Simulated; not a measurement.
# Stability checks on a candidate for Al₃Cu₂

The cell was found from a structure generator's guess, not taken from experiment.

The calculation used DFT PBE, scalar-relativistic, plane waves, PAW. The final run on the 5-atom cell used 420 eV, a Γ-centred 12×12×8 mesh, 0.10 eV smearing and no spin polarisation.

```cif
data_structure
_symmetry_space_group_name_H-M 'P-3m1'
_symmetry_Int_Tables_number 164
_cell_length_a 4.1430
_cell_length_b 4.1430
_cell_length_c 5.0400
_cell_angle_alpha 90.000
_cell_angle_beta 90.000
_cell_angle_gamma 120.000
_cell_volume 74.92
loop_
_atom_site_label
_atom_site_type_symbol
_atom_site_symmetry_multiplicity
_atom_site_Wyckoff_symbol
_atom_site_fract_x
_atom_site_fract_y
_atom_site_fract_z
_atom_site_occupancy
Al1 Al 1 a 0.00000 0.00000 0.00000 1
Al2 Al 2 d 0.33333 0.66667 0.64872 1
Cu1 Cu 2 d 0.33333 0.66667 0.15967 1
```

Formation energies are uncorrected and refer to the elements' standard structures at the same level.

Question: These tests were run: energy against the elements; phonons on a 2×2×1 q mesh. What do they show?

Answer:

| test | result |
| --- | --- |
| energy against the elements | −0.16 eV/atom |
| phonons on a 2×2×1 q mesh | no imaginary mode on the mesh |

It fails none of these tests. Whether a mixture of other phases lies lower isn't tested here.

The run for the phonons used a 12×12×8 k mesh and Fermi–Dirac smearing of 0.15 eV.

Wall-clock times, where recorded: PBE single point (5 atoms), 2.4 s; PBE cell relaxation (2 runs, 5 atoms), 14 to 71 s each; PBE phonon run, 18 min. They ran on one thread of Arm Neoverse V2. The times give a sense of scale, and aren't a controlled comparison. The hosts were shared with other jobs. The program was a development build.
